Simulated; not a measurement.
Equation of state of lutetium, simple cubic

Theory: DFT, RPBE, plane waves (420 eV) with PAW, scalar-relativistic. The PAW files were generated under PBE, with cores re-solved for the functional.

The cell is scaled uniformly from the relaxed one, with fractional coordinates and shape fixed. Energies are extrapolated to zero smearing, pressures are those at the given smearing. Magnetic state: spin not included.

| V (Å³/atom) | E − E₀ (meV/atom) | P (GPa) |
| --- | --- | --- |
| 30.735 | 45.6 | 4.08 |
| 32.132 | 17.9 | 2.44 |
| 33.529 | 3.4 | 1.05 |
| 34.926 | 0.1 | -0.13 |
| 36.323 | 6.2 | -1.12 |
| 37.720 | 20.2 | -1.95 |
| 39.117 | 40.7 | -2.65 |

(1) Fit a third-order Birch-Murnaghan equation.

Answers

(1) V₀ = 34.68 Å³/atom, B₀ = 27 GPa, B₀′ = 3.4.

Timing: 7 timed runs behind this (RPBE equation of state) needed 0.89 to 1.3 s of wall time each (median 1 s), on 2 threads of Arm Neoverse V2. The hosts were shared, and the program was a development build.
